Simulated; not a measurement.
The elements of this relaxed trial crystal are hidden behind letters.

```
lattice vectors (Å)
   3.4408    0.0000    0.0000
   0.0000    3.4408    0.0000
   0.0000    0.0000    9.7129
fractional positions
X 0.0000 0.0000 0.5000
Z 0.0000 0.0000 0.0000
Z 0.5000 0.5000 0.2476
Z 0.5000 0.5000 0.7524
Q 0.0000 0.0000 0.2293
Q 0.5000 0.5000 0.5000
Q 0.0000 0.0000 0.7707
Q 0.5000 0.5000 0.0000
```

All numbers below come from DFT PBE, scalar-relativistic, plane waves, PAW. Plane waves to 420 eV, a 12×12×4 mesh through Γ for the 8-atom cell and 0.10 eV Gaussian smearing; no spin polarisation.

```
Space group                                : P4/mmm (No. 123)
Conventional cell                          : a = 3.441 Å, c = 9.713 Å
Volume per atom                            : 14.37 Å³
Density                                    : 4.75 g/cm³
Energy over the elements                   : −0.46 eV/atom
Gap on the 12×12×4 mesh of the 8-atom cell : 0 eV (a metal)
```

Energies are uncorrected and count from the elements' standard states at the same level.

Question: X is an s-block element of period 3, Z is a d-block element of period 4 and Q is a p-block element of period 3. Which elements are they?

Answer: X = Mg, Z = Ni, Q = S, so the formula is MgNi3S4. Density times volume gives a mean mass of 4.75 × 14.37/1.6605 = 41.1 u per atom, and this set has 41.1 u. Mg is surrounded by 4 S at 2.43 Å and 2 S at 2.63 Å; around Ni on a site of symmetry 4/mmm lie 2 S at 2.23 Å and 4 S at 2.43 Å; S on a site of symmetry 4mm is surrounded by 1 Ni at 2.23 Å, 4 Ni at 2.44 Å and 1 Mg at 2.63 Å; 3 more sites not described. Other sets within the hints have nearly the same mass, so mass alone doesn't settle it; this one was computed.

No Hubbard U is applied to the 3d shell of Ni. Trial moments died out on the coarse mesh, so the last step has no spin; another magnetic start might hold. Symmetry constrained the relaxation, so the result can be a saddle point.

Wall time of the runs with 8 atoms in the input, where recorded: PBE single point, 2.6 min; PBE cell relaxation (2 runs), 3.2 to 3.9 min each. They ran on one thread of Intel Xeon Platinum 8375C (Ice Lake). Launch command: `dft run input.yaml --threads 1 --pin off --max-ram 2560MiB --backend cpu --events-out ev --progress --plain --runs-dir out`. The times give a sense of scale, and aren't a controlled comparison. The hosts were shared with other jobs. The program was a development build.
